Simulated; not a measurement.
**Polymorphs of BaYb2NbRh3**

Level of theory: DFT PBE, scalar-relativistic, plane waves, PAW. Settings: cutoff 420 eV, Γ-centred meshes spaced at most about 0.3 Å⁻¹, and about 0.25 Å⁻¹ or finer for metals (2π included), Gaussian smearing. No spin polarisation.

Energies over the elements count from the elements' standard structures at the same level, with no fitted energy shifts.

These are static total energies at zero pressure. Larger cells and other orderings weren't all tried, so the list isn't exhaustive. The k mesh leaves some 4 meV/atom of noise in the energy of each metallic cell. The 4f shell of Yb is treated without a Hubbard U.

Invented guesses were relaxed alike, and ends that match in structure were merged. ΔE counts from the first row. Coordination counts all near atoms (those within 1.25 times the shortest distance at each site; a plus sign parts nearer from farther groups; a slash parts the counts of unlike sites).

```csv
#,reached from,type and space group,atoms,Å³/atom,coordination,ΔE (meV/atom),gap on mesh (eV)
1,random cell,P4mm (No. 99),7,25.5,"Ba 4+1, Yb 8, Nb 4+4, Rh 10/12",0,0.00
2,InRh3PbS2 type (R-3m),R-3m (No. 166),7,22.1,"Ba 12, Yb 3+4, Nb 6+2, Rh 8+2",2,0.00
3,random cell,P4/mmm (No. 123),7,24.2,"Ba 4, Yb 4, Nb 6, Rh 6",35,0.00
4,Ba3ZnN2O type (P4/mmm),P4/mmm (No. 123),7,24.3,"Ba 2+12, Yb 5, Nb 6, Rh 5/6",59,0.00
5,Ba3ZnN2O type (P4/mmm),P4/mmm (No. 123),7,23.3,"Ba 4, Yb 6+4, Nb 10, Rh 4+2/9",95,0.00
6,random cell,P4mm (No. 99),7,29.3,"Ba 5+4, Yb 3, Nb 4, Rh 2+3/8",140,0.00
```

The first two are tied within the noise. The first: Space group P4mm (No. 99), tetragonal, a = 4.235 Å, c = 9.962 Å. Ba is surrounded by 4 Rh at 3.17 Å, 1 Nb at 3.80 Å, 4 Ba at 4.24 Å and 4 Yb at 4.32 Å; Yb is surrounded by 2 Rh at 2.94 Å, 4 Yb at 2.99 Å, 2 Nb at 3.20 Å, 1 Rh at 3.84 Å, 4 Yb at 4.24 Å and 2 Ba at 4.32 Å; Nb has 4 Rh at 2.56 Å, 4 Rh at 3.02 Å, 4 Yb at 3.20 Å and 1 Ba at 3.80 Å; around Rh on a site of symmetry 4mm lie 4 Rh at 2.78 Å, 4 Yb at 2.94 Å and 4 Nb at 3.02 Å; Rh on a site of symmetry 2mm has 2 Nb at 2.56 Å, 2 Rh at 2.78 Å, 4 Rh at 2.99 Å and 2 Ba at 3.17 Å. Its energy over the elements is −0.03 eV/atom. It lies below the elements, which doesn't yet make it stable against other compounds or structures. An observed structure of this formula, if there is one, may be missing.

```
CELL_PARAMETERS angstrom
4.23539 0.00000 0.00000
0.00000 4.23539 0.00000
0.00000 0.00000 9.96224
ATOMIC_POSITIONS crystal
Ba 0.00000 0.00000 0.00972
Yb 0.50000 0.00000 0.38733
Yb 0.00000 0.50000 0.38733
Nb 0.00000 0.00000 0.62854
Rh 0.50000 0.50000 0.59195
Rh 0.50000 0.00000 0.77314
Rh 0.00000 0.50000 0.77314
```

The second: Space group R-3m (No. 166), trigonal, a = 5.684 Å, c = 16.564 Å. Ba has 6 Rh at 3.21 Å and 6 Yb at 3.34 Å; Yb has 3 Rh at 2.71 Å, 3 Ba at 3.34 Å, 1 Nb at 3.37 Å and 3 Yb at 3.50 Å; Nb has 6 Rh at 2.84 Å and 2 Yb at 3.37 Å; around Rh lie 2 Yb at 2.71 Å, 2 Nb at 2.84 Å, 4 Rh at 2.84 Å and 2 Ba at 3.21 Å. Counting all near atoms, the first has Ba 4+1, Yb 8, Nb 4+4, Rh 10/12 and the second has Ba 12, Yb 3+4, Nb 6+2, Rh 8+2. Cells relaxed within their symmetry can be saddle points.

```cif
data_structure
_symmetry_space_group_name_H-M 'R-3m:H'
_symmetry_Int_Tables_number 166
_cell_length_a 5.6844
_cell_length_b 5.6844
_cell_length_c 16.5640
_cell_angle_alpha 90.000
_cell_angle_beta 90.000
_cell_angle_gamma 120.000
_cell_volume 463.51
loop_
_atom_site_label
_atom_site_type_symbol
_atom_site_symmetry_multiplicity
_atom_site_Wyckoff_symbol
_atom_site_fract_x
_atom_site_fract_y
_atom_site_fract_z
_atom_site_occupancy
Ba1 Ba 3 b 0.66667 0.33333 0.83333 1
Yb1 Yb 6 c 0.00000 0.00000 0.79675 1
Nb1 Nb 3 a 0.00000 0.00000 0.00000 1
Rh1 Rh 9 e 0.50000 0.00000 0.00000 1
```
